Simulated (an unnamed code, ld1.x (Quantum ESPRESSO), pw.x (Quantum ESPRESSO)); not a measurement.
Sc: does the TM potential hold in the solid?

scandium (Sc), norm-conserving Troullier–Martins (Kleinman–Bylander form), made with ld1.x (Quantum ESPRESSO) 7.5 (PBEsol, scalar-relativistic). Core [Ar], reference 3d1 4s1 4p0 (charge +1). Waves: 4p (bound, empty): rc 3.15 bohr; 3d (bound): rc 2.45 bohr; 4s (bound): rc 2.45 bohr. Local part: the s channel. Core correction: a·sin(br)/r model core inside 2.55 bohr.

Atomic tests: cutoffs needed: 35 Ry and 40 Ry (the cutoffs (Ry, on a coarse ladder) from which the occupation-weighted sum of valence levels, in a spherical-Bessel basis at the reference potential, stays within 10 and 1 mRy of its value at 400 Ry); ghost test: no extra level below or beside the all-electron valence levels (p, d, s, f tested) (spherical-Bessel basis up to 400 Ry, 20 bohr box); largest excitation error: +321 meV (all-electron minus pseudo) for 3d0 4s2 4p0, out of 7 test configurations.

Crystal test: bcc Sc in pw.x 7.5, no spin, 13³ k-points, Fermi–Dirac smearing 0.01 Ry, cutoffs 50/200 Ry. The reference is all-electron LAPW (unnamed code) with the same functional, mesh and smearing; V0 and B0 come from Birch–Murnaghan fits to the pressures at five volumes. Errors are pseudo minus all-electron; Δ is the rms difference of the E(V) curves that follow from these fits, minima aligned, over ±6 % about the mean V0. Mesh and smearing are coarse, so the numbers serve the comparison and aren't converged zero-temperature values; the lattice is a test structure that the element need not adopt.

```json
{"V (Å³/atom)": "22.786", "P all-electron (GPa)": "3.09", "P pseudo (GPa)": "7.86"}
{"V (Å³/atom)": "23.385", "P all-electron (GPa)": "1.49", "P pseudo (GPa)": "5.86"}
{"V (Å³/atom)": "23.985", "P all-electron (GPa)": "0.05", "P pseudo (GPa)": "4.06"}
{"V (Å³/atom)": "24.585", "P all-electron (GPa)": "-1.25", "P pseudo (GPa)": "2.43"}
{"V (Å³/atom)": "25.184", "P all-electron (GPa)": "-2.42", "P pseudo (GPa)": "0.96"}
```

All-electron: a0 = 3.635 Å (V0 = 24.01 Å³/atom), B0 = 54.6 GPa.

Pseudopotential: mean pressure error (GPa): +4.04. The pressure does not cross zero within the volumes sampled, so no fit is given. The largest radius (3.15 bohr) exceeds half the bond length (2.97 bohr), so the spheres overlap, which is one possible source of error among others. This is a poor potential for the solid.

Problem. At the middle volume, how do free energy and pressure move when the wave cutoff is lowered (ecutrho kept at four times it)?

Solution.

| cutoff (Ry) | shift of F (meV/atom) | shift of P (GPa) |
| --- | --- | --- |
| 22 | +1566.6 | -24.71 |
| 30 | +204.8 | -7.43 |
| 40 | +5.9 | -0.46 |

The run at the middle volume (84 k-points, 10 iterations) took about 9.9 s on one core of a shared host (Neoverse-V1, 32 threads, 247 GiB, load 20).
